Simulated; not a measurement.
## Structure search for Li2Ge4N

The calculation used DFT PBE, scalar-relativistic, plane waves, PAW. All cells share a 420 eV cutoff and Γ-centred k meshes spaced at most about 0.3 Å⁻¹ (about 0.25 or finer for metals, 2π included). No spin polarisation.

Energies over the elements count from the elements' standard structures at the same level (N₂ as a molecule), with no fitted energy shifts.

All energies are static (0 K, no zero-point motion). The comparison covers the computed candidates alone. The k mesh leaves some 4 meV/atom of noise in the energy of each metallic cell.

Invented guesses were relaxed alike, and ends that match in structure were merged. ΔE counts from the first row. Coordination counts Ge or Li atoms around N (for each partner element, those within 1.25 times its shortest distance or 1.15 times the sum of covalent radii, where it is the nearest in units of that sum or under 1.3; a plus sign parts groups by distance over the sum of covalent radii). The ends were matched against large subsets of the Crystallography Open Database and the Materials Project, so a missing match doesn't prove that a structure is unreported.

| # | reached from | type and space group | atoms | Å³/atom | coordination | ΔE (meV/atom) | gap on mesh (eV) | in databases |
| --- | --- | --- | --- | --- | --- | --- | --- | --- |
| 1 | a cell proposed by chemical analogy | P4/mmm (No. 123) | 7 | 16.1 | N 6 | 0 | 0.00 | no match |
| 2 | a cell proposed by chemical analogy | R-3m (No. 166) | 7 | 17.3 | N 2+6 | 110 | 0.00 | no match |
| 3 | a cell proposed by chemical analogy | P-6m2 (No. 187) | 7 | 17.1 | N 8 | 111 | 0.00 | no match |

The lowest: Space group P4/mmm (No. 123), tetragonal, a = 3.930 Å, c = 7.285 Å. Around Li lie 2 N at 1.96 Å, 4 Ge at 2.77 Å, 4 Li at 2.78 Å and 4 Ge at 3.10 Å; Ge on its first site is surrounded by 1 N at 1.95 Å, 4 Li at 2.77 Å and 4 Ge at 2.81 Å; around Ge on its second site lie 1 Ge at 2.49 Å, 4 Ge at 2.81 Å and 4 Li at 3.10 Å; around N lie 2 Ge at 1.95 Å and 4 Li at 1.96 Å. Its energy over the elements is −0.11 eV/atom. It lies below the elements, which doesn't yet make it stable against other compounds or structures. An observed structure of this formula, if there is one, may be missing.

```cif
data_structure
_symmetry_space_group_name_H-M 'P4/mmm'
_symmetry_Int_Tables_number 123
_cell_length_a 3.9297
_cell_length_b 3.9297
_cell_length_c 7.2850
_cell_angle_alpha 90.000
_cell_angle_beta 90.000
_cell_angle_gamma 90.000
_cell_volume 112.50
loop_
_atom_site_label
_atom_site_type_symbol
_atom_site_symmetry_multiplicity
_atom_site_Wyckoff_symbol
_atom_site_fract_x
_atom_site_fract_y
_atom_site_fract_z
_atom_site_occupancy
Li1 Li 2 f 0.00000 0.50000 0.00000 1
Ge1 Ge 2 g 0.00000 0.00000 0.26818 1
Ge2 Ge 2 h 0.50000 0.50000 0.67109 1
N1 N 1 a 0.00000 0.00000 0.00000 1
```

The second: Space group R-3m (No. 166), trigonal, a = 4.272 Å, c = 22.975 Å. Li is surrounded by 3 N at 2.51 Å, 3 Li at 2.62 Å and 4 Ge at 2.88–3.03 Å; around Ge on its first site lie 1 N at 1.93 Å, 3 Ge at 2.55 Å and 3 Li at 2.88 Å; around Ge on its second site lie 4 Ge at 2.49–2.55 Å; N is surrounded by 2 Ge at 1.93 Å and 6 Li at 2.51 Å. Counting Ge or Li atoms around N, the first has N 6 and the second has N 2+6. The first holds Ge–Ge pairs (shortest 2.49 Å); the second holds Ge–Ge nets (shortest 2.49 Å). Cells relaxed within their symmetry can be saddle points. Some structure types and database cells were kept out of the candidates from the start, so a known form may be missing.
